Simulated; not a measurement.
**IrO₂, before and after**

Recipe of this trial structure of IrO₂: species swapped into a sheet modelled on a layer of HgO2, with Ir on the Hg sites. The dimensions are guesses.

This is a two-dimensional sheet: the third axis spans vacuum and isn't periodic. Symmetry isn't written into the files.

start.cif

```cif
data_structure
_symmetry_space_group_name_H-M 'P 1'
_symmetry_Int_Tables_number 1
_cell_length_a 3.1625
_cell_length_b 3.1625
_cell_length_c 19.0000
_cell_angle_alpha 90.000
_cell_angle_beta 90.000
_cell_angle_gamma 90.000
_cell_volume 190.02
loop_
_atom_site_label
_atom_site_type_symbol
_atom_site_fract_x
_atom_site_fract_y
_atom_site_fract_z
_atom_site_occupancy
Ir1 Ir 0.00000 0.00000 0.50000 1
O1 O 0.00000 0.00000 0.61010 1
O2 O 0.00000 0.00000 0.38990 1
```

The calculation used DFT PBE, scalar-relativistic, plane waves, PAW. Cutoff 420 eV, Gaussian smearing, Γ-centred meshes. In-plane cell and atoms relax first on a coarse mesh and then on a finer one. In metals the finer mesh still leaves noise of several meV/atom or more. The steps can't lower the symmetry of their start. Collinear spin, starting moments Ir 1.0 μB; they died out on the coarse mesh, so the last step has no spin.

end.cif

```cif
data_structure
_symmetry_space_group_name_H-M 'P 1'
_symmetry_Int_Tables_number 1
_cell_length_a 2.9456
_cell_length_b 2.9456
_cell_length_c 32.1679
_cell_angle_alpha 90.000
_cell_angle_beta 90.000
_cell_angle_gamma 90.000
_cell_volume 279.11
loop_
_atom_site_label
_atom_site_type_symbol
_atom_site_fract_x
_atom_site_fract_y
_atom_site_fract_z
_atom_site_occupancy
Ir1 Ir 0.00000 0.00000 0.29533 1
O1 O 0.00000 0.00000 0.34854 1
O2 O 0.00000 0.00000 0.24211 1
```

The symmetry stays p4/mmm (No. 61). The area per atom shrinks by 13.2 %, from 3.3 to 2.9 Å². The shortest distance goes from 2.09 Å (Ir–O) to 1.71 Å (Ir–O). The energy falls by about 1.4 eV/atom (the start's value is from the coarse mesh). The program sets the height of the box itself, so the height of the cell differs between start and end.

```
Layer group                                : p4/mmm (No. 61)
In-plane cell                              : a = 2.946 Å, b = 2.946 Å, γ = 90.0°
Area per atom                              : 2.89 Å²
Thickness between the outermost nuclei     : 3.42 Å
Formation energy                           : −0.10 eV/atom
Gap on the 16×16×1 mesh of the 3-atom cell : 0 eV (a metal)
```

The zero of energy is the elements' standard structures at the same level (O₂ as a molecule); no fitted shifts are applied. A negative formation energy is needed for stability but isn't enough: competing phases decide.

The last run used Gaussian smearing of 0.10 eV. Spin–orbit coupling, which can matter for Ir, is left out. An odd number of electrons in the primitive cell allows no gap without spin; a larger cell or a magnetic state could open one. Symmetry constrained the relaxation, so the result can be a saddle point. In all, the 3 runs took 2.8 min on 1 thread of Arm Neoverse V2, with other jobs on the host.
